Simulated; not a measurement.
# Structure search for GaS5

These are results of an electronic-structure code, DFT PBE, scalar-relativistic, plane waves, PAW, not measurements. Settings: cutoff 420 eV, Γ-centred meshes spaced at most about 0.3 Å⁻¹, and about 0.25 Å⁻¹ or finer for metals (2π included), Gaussian smearing. No spin polarisation.

The zero of energy is the elements' standard structures at the same level; no fitted shifts are applied.

These are static total energies at zero pressure. Only the structures computed here compete, so a lower one can exist. The k mesh leaves some 4 meV/atom of noise in the energy of each metallic cell. Weakly bound directions are ill-defined at this level, which has no dispersion term (I4/m, P-3m1, P6/mmm at 21.2 Å³/atom, P4mm, P-6m2), and this can change margins and order among such cells. In I-4, P4/mmm, I4/mmm, I4/m, P6/mmm at 21.2 Å³/atom and others an odd number of electrons in the primitive cell allows no gap without spin; a larger cell or a magnetic state could open one. The reference form of S is held partly by dispersion forces, which this level lacks.

Invented guesses were relaxed alike, and ends that match in structure were merged. ΔE counts from the first row. Coordination counts S atoms around Ga (those within 1.25 times the shortest such distance or 1.15 times the sum of covalent radii, 1.27 where that leaves under three; a plus sign parts nearer from farther groups; the shortest distance is added where it exceeds 1.18 times the sum of covalent radii). The ends were matched against large subsets of the Crystallography Open Database and the Materials Project, so a missing match doesn't prove that a structure is unreported.

```csv
#,reached from,type and space group,atoms,Å³/atom,coordination,ΔE (meV/atom),gap on mesh (eV),in databases
1,a cell proposed by chemical analogy,I-4 (No. 82),6,19.9,Ga 4,0,0.00,no match
2,random cell,P4/mmm (No. 123),6,20.0,Ga 6,3,0.00,no match
3,"a cell proposed by chemical analogy, changed on relaxing",I4/mmm (No. 139),6,20.4,Ga 6,70,0.00,no match
4,BiF5 type (I4/m),I4/m (No. 87),6,22.2,Ga 4,75,0.00,no match
5,a cell proposed by chemical analogy,P-3m1 (No. 164),12,24.0,Ga 3,78,0.00,no match
6,random cell,P6/mmm (No. 191),6,21.2,Ga 2,95,0.00,no match
7,random cell,P4mm (No. 99),6,39.5,Ga 1+4,137,0.00,no match
8,MgIn5 type (P-6m2),P-6m2 (No. 187),6,21.5,Ga 6,215,0.00,no match
9,Mg5Sn type (P-62m),P-62m (No. 189),6,17.7,Ga 6,307,0.00,no match
10,CaCu5 type (P6/mmm),P6/mmm (No. 191),6,20.4,Ga 18 from 3.7 Å,373,0.00,no match
11,DyCu5 type (F-43m),F-43m (No. 216),6,18.6,Ga 16 from 3.2 Å,694,0.00,no match
```

The first two are tied within the noise. The first: Space group I-4 (No. 82), tetragonal, a = 6.852 Å, c = 5.098 Å. Ga is surrounded by 4 S at 2.42 Å; around S on a site of symmetry 1 lie 1 S at 2.39 Å, 1 Ga at 2.42 Å and 2 S at 2.60 Å; S on a site of symmetry -4 has 4 S at 2.39 Å. Its energy over the elements is +0.21 eV/atom. It can't be a ground state, since the elements alone are lower. An observed structure of this formula, if there is one, may be missing.

```cif
data_structure
_symmetry_space_group_name_H-M 'I-4'
_symmetry_Int_Tables_number 82
_cell_length_a 6.8515
_cell_length_b 6.8515
_cell_length_c 5.0979
_cell_angle_alpha 90.000
_cell_angle_beta 90.000
_cell_angle_gamma 90.000
_cell_volume 239.31
loop_
_atom_site_label
_atom_site_type_symbol
_atom_site_symmetry_multiplicity
_atom_site_Wyckoff_symbol
_atom_site_fract_x
_atom_site_fract_y
_atom_site_fract_z
_atom_site_occupancy
Ga1 Ga 2 c 0.00000 0.50000 0.25000 1
S1 S 8 g 0.23016 0.71845 0.45666 1
S2 S 2 a 0.00000 0.00000 0.00000 1
```

The second: Space group P4/mmm (No. 123), tetragonal, a = 4.961 Å, c = 4.875 Å. Around Ga lie 6 S at 2.44–2.48 Å; around S on a site of symmetry mmm lie 4 S at 2.44–2.48 Å; S on a second site of symmetry mmm has 2 S at 2.44 Å and 2 Ga at 2.48 Å; S on a site of symmetry 4/mmm is surrounded by 2 Ga at 2.44 Å and 4 S at 2.48 Å. Counting S atoms around Ga, the first has Ga 4 and the second has Ga 6. The first holds S–S units of three or more atoms (shortest 2.39 Å); in the second the shortest S–S distance is 2.44 Å, near bonding range too. Cells relaxed within their symmetry can be saddle points.

Space group P4/mmm (No. 123). a = 4.961 Å, b = 4.961 Å, c = 4.875 Å, α = 90.00°, β = 90.00°, γ = 90.00°
```json
{"atom": "Ga", "site": "1a", "symmetry": "4/mmm", "x": "0.0000", "y": "0.0000", "z": "0.0000"}
{"atom": "S", "site": "2e", "symmetry": "mmm.", "x": "0.0000", "y": "0.5000", "z": "0.5000"}
{"atom": "S", "site": "2f", "symmetry": "mmm.", "x": "0.0000", "y": "0.5000", "z": "0.0000"}
{"atom": "S", "site": "1b", "symmetry": "4/mmm", "x": "0.0000", "y": "0.0000", "z": "0.5000"}
```
